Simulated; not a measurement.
# Run, Cs₂NaScCl₆

input.yaml

```yaml
crystal:
  lattice:
    - [0.0, 4.972207, 4.972207]
    - [4.972207, 0.0, 4.972207]
    - [4.972207, 4.972207, 0.0]
  atoms:
    - { symbol: Cs, position: [0.25, 0.25, 0.25] }
    - { symbol: Cs, position: [0.75, 0.75, 0.75] }
    - { symbol: Sc, position: [0.0, 0.0, 0.0] }
    - { symbol: Cl, position: [0.7658, 0.2342, 0.2342] }
    - { symbol: Cl, position: [0.2342, 0.7658, 0.2342] }
    - { symbol: Cl, position: [0.2342, 0.7658, 0.7658] }
    - { symbol: Cl, position: [0.7658, 0.2342, 0.7658] }
    - { symbol: Cl, position: [0.2342, 0.2342, 0.7658] }
    - { symbol: Cl, position: [0.7658, 0.7658, 0.2342] }
    - { symbol: Na, position: [0.5, 0.5, 0.5] }
  symmetry: { tolerance: 0.0003 }
kpoints:
  mp_grid: { grid: [6, 6, 6], shift: [0, 0, 0] }
  band_path:
    path:
      - [0.0, 0.0, 0.0]
      - [0.5, 0.0, 0.5]
      - [0.625, 0.25, 0.625]
      - [0.375, 0.375, 0.75]
      - [0.0, 0.0, 0.0]
      - [0.5, 0.5, 0.5]
      - [0.5, 0.25, 0.75]
      - [0.5, 0.0, 0.5]
    npoints: 10
magnetization:
  spin_polarized: false
scf:
  occupations: { method: cold, width: 0.0211 }
  lower_state_search: "off"
  max_iter: 200
hamiltonian:
  pseudopotentials: { kind: paw }
  xc: pbe
basis:
  ecutwfc: 420
  fft_grid_basis: typed
output:
  forces: true
  stress: true
  eigenvalues: true
  bader: true
  populations: true
  elf: true
  write_potential: true
  volumetric_format: npy
  dos:
    e_range: [-12, 8]
    de: 0.05
    projected: { site_lists: { Cl: [Cl], Cs: [Cs], Na: [Na], Sc: [Sc] } }
  write_density: true
checkpoint:
  read: saved_state
```

Launched with:

```sh
dft run input.yaml --threads 1 --pin off --max-ram 2560MiB --backend cpu --events-out ev --progress --plain --runs-dir out
```

The run starts from an earlier solution of this cell. 

Excerpt of what it printed:

```
Pseudopotentials: kind: paw
Pseudopotential: Cs, paw, valence charge 9, recommended cutoff 420 eV (normal), Cs.paw
Pseudopotential: Sc, paw, valence charge 11, recommended cutoff 420 eV (normal), Sc.paw
Pseudopotential: Cl, paw, valence charge 7, recommended cutoff 420 eV (normal), Cl.paw
Pseudopotential: Na, paw, valence charge 9, recommended cutoff 420 eV (normal), Na.paw
Functional definition: PBE
  exchange = pbe_x(kappa = kappa, mu = beta*pi^2/3)
  correlation = pbe_c(beta = beta)
Crystal: 10 atoms, lattice volume = 245.854 Å³
Basis set: ecut = 420 eV, 4909 PW (Γ), exchange–correlation on 96×96×96 points (8 copies of the dense FFT grid, shifted against one another)
Bands: 50, of which v1, the nominal top of the filled ones, is band 40 counted from 1 (39 counted from 0)
Symmetry: 48 space group operations
Space group: Fm-3m (ITA 225), of the structure as read, at distance tolerance 1.9e-3 Å
k-points: 16 of 216
Initial density: read from a saved state, or passed on in memory by an earlier SCF of this step, an earlier step, the calling program or the single point that the run made first
Functional: x = pbe(κ = 0.804, μ = 0.2195), c = pbe(β = 0.0667)
SCF iter   1: F=—  Δρ=1.60e-4  dr2=8.12e-5
SCF iter   2: F=—  S|Δr|=    0.00e0  Δρ=8.02e-5  dr2=1.34e-5
SCF iter   3: F=—  S|Δr|=    0.00e0  Δρ=2.60e-5  dr2=2.28e-6
SCF iter   4: F=—  S|Δr|=    0.00e0  Δρ=6.68e-6  dr2=2.29e-7
SCF iter   5: F=-21460.2037 eV  S|Δr|=    0.00e0  Δρ=1.96e-6  dr2=9.60e-9
Free energy (F): -21460.2037 eV
Harris-Foulkes:  -21460.2037 eV  (|F-HF|=6.15e-9)
Internal energy: -21460.2037 eV  (E = F + TS)
E sigma→0 (E₀):  -21460.2037 eV
Fermi energy:    6.1825 eV
--- Forces (eV/Å), atoms counted from 1 ---
  atom   1  Cs     0.0000     0.0000     0.0000
  atom   2  Cs     0.0000     0.0000     0.0000
  atom   3  Sc     0.0000     0.0000     0.0000
  atom   4  Cl     1.6093     0.0000     0.0000
  atom   5  Cl     0.0000     1.6093     0.0000
  atom   6  Cl    -1.6093     0.0000     0.0000
  atom   7  Cl     0.0000    -1.6093     0.0000
  atom   8  Cl     0.0000     0.0000     1.6093
  atom   9  Cl     0.0000     0.0000    -1.6093
  atom  10  Na     0.0000     0.0000     0.0000
--- Stress (GPa, compression-positive) ---
        9.5769       0.0000       0.0000
        0.0000       9.5769       0.0000
        0.0000       0.0000       9.5769
  P = ⅓ Tr σ = 9.5769 GPa (95.769 kbar)
--- Bader charges: 10 sites ---
  site symbol  charge [e]  shift [e]
     0     Cs      0.8466     0.0000
     1     Cs      0.8466     0.0000
     2     Sc      1.8693     0.0003
     3     Cl     -0.7367     0.0000
     4     Cl     -0.7367     0.0000
     5     Cl     -0.7367     0.0000
     6     Cl     -0.7367     0.0000
     7     Cl     -0.7367     0.0000
     8     Cl     -0.7367     0.0000
     9     Na      0.8580     0.0005
```

Total energies depend on the potentials used, so only differences within one code and one set of settings carry meaning.

Origin: a known structure type with other elements, at an estimated volume, so it need not be a known compound. Caveats: atoms or cell far from equilibrium.

**Question.** What did the run cost?

**Answer.** It took 76 s on 1 thread of Arm Neoverse V2, with other jobs on the host, peak memory 0.76 GiB, starting from a saved density.
